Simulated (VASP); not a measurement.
# Bi₂Te₃: convergence, self-consistent run

Bi₂Te₃, R3m (no. 160), 5 atoms in the cell. OptB88-vdW; PAW potentials Bi_d, Te (PBE set). VASP 6.6.1. The cell is changed on purpose: last atom moved by 0.08 Å along z, cell strained by +1.0% along z.

Wanted: stress within 0.05 GPa.

What the run is for: stress.

POSCAR:
```
Bi2Te3
1.0
    2.1930000000      1.2661291403     10.2673233334
   -2.1930000000      1.2661291403     10.2673233334
    0.0000000000     -2.5322582807     10.2673233334
Bi Te
2 3
Direct
    0.6000000000      0.6000000000      0.6000000000
    0.4000000000      0.4000000000      0.4000000000
    0.7905000000      0.7905000000      0.7905000000
    0.2095000000      0.2095000000      0.2095000000
    0.0026232100      0.0026232100      0.0026232100
```

The series start from Plane-wave cutoff (eV): 320; k-point mesh: 6 × 6 × 6; Precision mode (PREC): Accurate; Electronic threshold (eV): 1e-6; Bands in all (NBANDS): 37; Aspherical gradient terms in the spheres (LASPH): yes; Electronic algorithm: ALGO=Normal; Delay and inner steps: defaults; Support grid and gradient cutoff: ADDGRID=False GGA_COMPAT=False. Each series keeps the choices made before it, and each single choice may use up half of a tolerance.

## Plane-wave cutoff (eV)

| Plane-wave cutoff (eV) | Stress, largest deviation (GPa) | SCF iterations |
|---|---|---|
| 200 | 9.578 | 14 |
| 240 | 0.516 | 14 |
| 280 | 0.074 | 14 |
| 320 | 0.270 | 14 |
| 370 | 0.139 | 14 |
| 430 | 0.001 | 14 |
| 510 | 0.028 | 14 |
| 640 (reference) | 0.000 | 14 |

Chosen: 640; the next looser run is off by more than half of the tolerance, so convergence isn't shown beyond this value.

## k-point mesh

| k-point mesh | Stress, largest deviation (GPa) | SCF iterations |
|---|---|---|
| 2 × 2 × 2 | 4.636 | 14 |
| 3 × 3 × 3 | 0.509 | 14 |
| 4 × 4 × 4 | 0.119 | 14 |
| 5 × 5 × 5 | 0.022 | 14 |
| 6 × 6 × 6 | 0.007 | 14 |
| 7 × 7 × 7 | 0.002 | 14 |
| 9 × 9 × 9 (reference) | 0.000 | 14 |

Chosen: 5 × 5 × 5, the loosest value from which every tighter one stays within half of the tolerance.

A joint check of all choices isn't shown.

## The input

INCAR:
```
GGA      = BO             # functional
LUSE_VDW = T            
AGGAC    = 0.0          
PARAM1   = 0.1833333333 
PARAM2   = 0.22         
ISMEAR   = 0              # smearing method
SIGMA    = 0.03           # smearing width, eV
LWAVE    = F              # write WAVECAR
LCHARG   = F              # write CHGCAR
ISIF     = 2              # what is computed and relaxed
PREC     = Accurate       # precision mode
LASPH    = T              # aspherical terms in the spheres
LREAL    = F              # projectors in reciprocal space
ALGO     = Normal         # electronic algorithm
EDIFF    = 1E-6           # SCF threshold, eV
NELM     = 120            # most SCF steps
GGA_COMPAT= F            
ENCUT    = 640            # plane-wave cutoff, eV
EFERMI   = MIDGAP       
KPAR     = 4            
NBANDS   = 37             # bands
ADDGRID  = F             
```

KPOINTS:
```
Automatic mesh
0
Gamma
  5 5 5
  0 0 0
```

Commands:
```
cat potpaw_PBE.64/Bi_d/POTCAR potpaw_PBE.64/Te/POTCAR > POTCAR
mpirun -np 4 vasp_std > vasp.out
```

The chosen input took VASP 6.6.1 1131 s on 4 cores (Intel Xeon Platinum 8375C @ 2.90GHz (Ice Lake)), a shared host.
